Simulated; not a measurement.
The guess for CdO was made by a generator: ordered vacancies on the anion sites of aluminium diboride (Immm, No. 71) (occupants of the shared sites, in ratio, O: 2, vacant: 2). Lengths were set from tabulated atomic sizes, so they are only a guess.

```cif
data_structure
_symmetry_space_group_name_H-M 'P 1'
_symmetry_Int_Tables_number 1
_cell_length_a 3.9567
_cell_length_b 3.9567
_cell_length_c 3.9567
_cell_angle_alpha 140.282
_cell_angle_beta 107.915
_cell_angle_gamma 85.595
_cell_volume 36.34
loop_
_atom_site_label
_atom_site_type_symbol
_atom_site_fract_x
_atom_site_fract_y
_atom_site_fract_z
_atom_site_occupancy
Cd1 Cd 0.75000 0.75000 0.00000 1
Cd2 Cd 0.25000 0.25000 0.00000 1
O1 O 0.33333 0.00000 0.33333 1
O2 O 0.66667 0.00000 0.66667 1
```

Theory: DFT PBE, scalar-relativistic, plane waves, PAW. Cutoff 420 eV, Gaussian smearing, Γ-centred meshes. Cell and atoms relax first on a coarse mesh and then on a finer one. In between, the cell is made exact in the group found at 0.06 Å. In metals the finer mesh still leaves noise of several meV/atom or more. The steps can't lower the symmetry of their start. No spin polarisation in the relaxation; trial moments died out in a coarse test.

A guess keeps its type if space group and coordination stay and the shape of the cell changes little (axis ratios within about 15 %, angles within 6°); the volume may change.

**Question.** Does this structure survive the relaxation?

**Answer.** It doesn't keep its type. The symmetry stays Immm (No. 71). The volume per atom grows by 55.3 %, from 9.1 to 14.1 Å³. The shortest distance goes from 1.55 Å (O–O) to 2.26 Å (Cd–O). Counting neighbours within 15 % of an atom's shortest distance, the start has Cd 6, O 1 and the end Cd 6, O 6. In detail, at the end around Cd lie 2 O at 2.26 Å, 4 O at 2.51 Å and 1 Cd at 2.74 Å; O is surrounded by 2 Cd at 2.26 Å, 4 Cd at 2.51 Å and 1 O at 2.73 Å.

```cif
data_structure
_symmetry_space_group_name_H-M 'P 1'
_symmetry_Int_Tables_number 1
_cell_length_a 4.4880
_cell_length_b 4.4880
_cell_length_c 4.4880
_cell_angle_alpha 138.031
_cell_angle_beta 97.541
_cell_angle_gamma 97.196
_cell_volume 56.44
loop_
_atom_site_label
_atom_site_type_symbol
_atom_site_fract_x
_atom_site_fract_y
_atom_site_fract_z
_atom_site_occupancy
Cd1 Cd 0.26877 0.00000 0.26877 1
Cd2 Cd 0.73123 0.00000 0.73123 1
O1 O 0.27038 0.27038 0.00000 1
O2 O 0.72962 0.72962 0.00000 1
```

The last run used a 16×16×16 mesh for its 4-atom cell and Gaussian smearing of 0.10 eV. A structure relaxed within its symmetry needn't be a true minimum.

Wall time of the runs with 4 atoms in the input, where recorded: PBE single point (3 runs), 6.1 to 20 s each; PBE cell relaxation (2 runs), 1.7 to 2.4 min each. They ran on one thread of Intel Xeon Platinum 8259CL (Skylake/Cascade Lake). Launch command: `dft run input.yaml --threads 1 --pin off --max-ram 2560MiB --backend cpu --events-out ev --progress --plain --runs-dir out`. The times give a sense of scale, and aren't a controlled comparison. The hosts were shared with other jobs. The program was a development build.
